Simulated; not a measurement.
Method: DFT PBE, scalar-relativistic, plane waves, PAW. Settings: cutoff 420 eV, Γ-centred meshes spaced at most about 0.3 Å⁻¹, and about 0.25 Å⁻¹ or finer for metals (2π included), Gaussian smearing. No spin polarisation.

These are static total energies at zero pressure.

Compare these two cells of ScIn3SbP, each relaxed at this level.

A. Space group P4/mmm (No. 123), tetragonal, a = 5.487 Å, c = 5.792 Å. Around Sc lie 2 In at 2.90 Å; In on a site of symmetry mmm has 2 In at 2.74 Å and 2 P at 2.74 Å; In on a site of symmetry 4/mmm has 4 In at 2.74 Å and 2 Sc at 2.90 Å; around Sb lie 2 P at 2.90 Å; around P lie 4 In at 2.74 Å and 2 Sb at 2.90 Å.

B. Space group P4/mmm (No. 123), tetragonal, a = 3.952 Å, c = 11.449 Å. Around Sc lie 4 Sb at 2.79 Å; In on a site of symmetry 4mm is surrounded by 1 P at 2.70 Å and 1 Sb at 3.02 Å; In on a site of symmetry 4/mmm has 4 P at 2.79 Å; Sb has 4 Sc at 2.79 Å and 2 In at 3.02 Å; around P lie 6 In at 2.70–2.79 Å.

Task: Which placement of the atoms is lower in energy, and by how much?

Result: B is lower, by 0.32 eV/atom. The two share one framework of sites and differ in which element sits where. A has space group P4/mmm (No. 123), 29.1 Å³/atom and no gap on its mesh; B has space group P4/mmm (No. 123), 29.8 Å³/atom and no gap. Counting P or Sb atoms around In and Sc (for each partner element, those within 1.25 times its shortest distance or 1.15 times the sum of covalent radii, where it is the nearest in units of that sum or under 1.3; the shortest distance is added where it is long for a bond; a slash parts the counts of unlike sites), A has Sc 4 from 3.9 Å, In 2/4 from 3.9 Å and B has Sc 4, In 2/4. Even the lower one lies +0.03 eV/atom against the reference forms of the elements (uncorrected), so neither is stable at this level. Both come from invented guesses.

Spin–orbit coupling, which can matter for Sb, is left out.
